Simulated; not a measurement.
# Os3C: from a trial structure to a relaxed crystal

Method: DFT PBE, scalar-relativistic, plane waves, PAW. Cutoff 420 eV, Γ-centred k mesh, Gaussian smearing, no spin polarisation in the final step.

The start puts Os3C on the BiF3 (D0_3) structure type (Fm-3m, No. 225), with C in place of Bi, Os in place of F, at a guessed volume.

```
CELL_PARAMETERS angstrom
0.00000 3.00506 3.00506
3.00506 0.00000 3.00506
3.00506 3.00506 0.00000
ATOMIC_POSITIONS crystal
Os 0.50000 0.50000 0.50000
Os 0.25000 0.25000 0.25000
Os 0.75000 0.75000 0.75000
C 0.00000 0.00000 0.00000
```

Steps on the 6×6×6 mesh (4 atoms). 5 of 5 steps are shown, and the free energy counts from the last. Trial steps that were taken back and renewals of the plane-wave basis can be among the rows.

| step | ΔF (meV/atom) | V (Å³/atom) | P (GPa) |
| --- | --- | --- | --- |
| 1 | 16.9 | 13.57 | -10.68 |
| 2 | 52.6 | 12.29 | 23.06 |
| 3 | -0.1 | 13.14 | -1.34 |
| 4 | -0.4 | 13.08 | -0.01 |
| 5 | 0.0 | 13.08 | -0.01 |

A final relaxation ran on a 14×14×14 mesh. The relaxed crystal, Fm-3m (No. 225):

```
Os C
1.0
     0.00000    2.96947    2.96947
     2.96947    0.00000    2.96947
     2.96947    2.96947    0.00000
Os C
3 1
Direct
  0.50000 0.50000 0.50000
  0.25000 0.25000 0.25000
  0.75000 0.75000 0.75000
  0.00000 0.00000 0.00000
```

```yaml
Volume_per_atom: 13.09 Å³
Density: 18.48 g/cm³
Energy_over_the_elements: 1.60 eV/atom
Gap_on_the_14×14×14_mesh: 0 eV (a metal)
```

Energies over the elements count from the elements' standard structures at the same level, with no empirical corrections.

The final run used a 14×14×14 mesh on its 4-atom cell and 0.10 eV smearing. For metals, differences of a few meV/atom aren't resolved. Spin–orbit coupling is left out.

A later test with randomly moved atoms lowered the energy by 700 meV/atom on a coarse mesh, so it isn't stable against such moves and is likely a saddle point held by symmetry.

Cost: 5 runs of about 15 core-minutes in all, on Intel Xeon 6975P-C (Granite Rapids) (shared hosts).